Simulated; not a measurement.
# EuSe (rocksalt): zero-pressure volume and bulk modulus with BLYP

An exercise on one series of results from a longer session: the logs are not shown, and one member is left open.

Method: DFT BLYP with U = 6 eV on Eu 4f, scalar-relativistic, plane waves, PAW.

1 further run of the same task is left out (set aside as unsound or not needed).

## Starting point

It takes space group Fm-3m (No. 225, cubic). The conventional cell has a = 6.178 Å, b = 6.178 Å, c = 6.178 Å, α = 90.00°, β = 90.00°, γ = 90.00°. Eu (site symmetry m-3m) is surrounded by 6 Se at 3.09 Å. Around Se (site symmetry m-3m) lie 6 Eu at 3.09 Å.

As a file:

```
CELL_PARAMETERS angstrom
0.00000 3.08900 3.08900
3.08900 0.00000 3.08900
3.08900 3.08900 0.00000
ATOMIC_POSITIONS crystal
Eu 0.50000 0.50000 0.50000
Se 0.00000 0.00000 0.00000
```

At PBE+U (U_eff = 6 eV on Eu 4f), an earlier run found 1.06 GPa for this cell of 29.475 Å³/atom (6×6×6 mesh), mesh gap 0.75 eV, moments in the atoms' spheres Eu 6.89; Se -0.06 μB.

Set-up of the first run:

Contents of input.yaml:

```yaml
crystal:
  lattice:
    - [0.0, 3.0890002107, 3.0890002107]
    - [3.0890002107, 0.0, 3.0890002107]
    - [3.0890002107, 3.0890002107, 0.0]
  atoms:
    - { symbol: Eu, position: [0.5, 0.5, 0.5], spin: 7.58 }
    - { symbol: Se, position: [0.0, 0.0, 0.0] }
basis:
  ecutwfc: 420
  ecutrho_ratio: 4
kpoints:
  mp_grid: { grid: [6, 6, 6] }
hamiltonian:
  xc: blyp
  hubbard: { sites: [{ species: Eu, l: f, u_eff: 6.0 }] }
scf:
  occupations: { method: gaussian, width: 0.05 }
  lower_state_search: "off"
output:
  forces: true
  stress: true
  eigenvalues: true
  populations: true
  hubbard: { sites: [{ species: Eu, l: f }] }
magnetization:
  spin_polarized: true
checkpoint:
  read: start.run
  write: ck
  compress: false
  write_wavefunctions: false
  write_every: 100000
```

start.run holds the state of a PBE+U run on this cell.

Run with:

```sh
> dft run input.yaml --threads 4 --pin off --max-ram 6144MiB --backend cpu --events-out ev --progress --plain --runs-dir out
```

Steps of the session up to this table: At the given cell; Stepping to 30.201 Å³/atom; Stepping to 31.997 Å³/atom; Volume × 0.98 of the new zero; Volume × 1.02 of the new zero; Volume × 0.96 of the new zero; Volume × 1.04 of the new zero.

One of the session's tables, all rows but one given; the rest of the session is left out.

It belongs to the step «Energy and pressure against volume». 

```
volume (Å³/atom)  energy (meV/atom)  pressure (GPa)
          30.717               6.21            1.66
          31.357               1.39            0.76
          31.997               0.00           -0.05
          32.637                  ?               ?
          33.277               6.11           -1.43
```

Estimate the missing values for volume (Å³/atom) = 32.637.

Worked estimate for «energy (meV/atom)». A straight line through the neighbours (31.997, 0.00) and (33.277, 6.11) gives 0.00 + (6.11 − 0.00) × (32.637 − 31.997) / (33.277 − 31.997) = 3.06; a parabola fitted to 3 rows on both sides gives 1.57.

**Answer.** energy (meV/atom): 1.65; pressure (GPa): -0.78. In «energy (meV/atom)» the line misses by +1.41 and the parabola by -0.08.

Caveats from the session: Warnings in the runs' records: stability check not made.

Wall time of the runs with 2 atoms in the input, where recorded: PBE+U single point, 0.61 s; BLYP+U single point (7 runs), 0.72 to 1 s each. They ran on 4 threads of AMD EPYC 9R45 (Zen 5). This isn't a like-for-like benchmark. The hosts were shared, so the times are rough. The program was a development build.
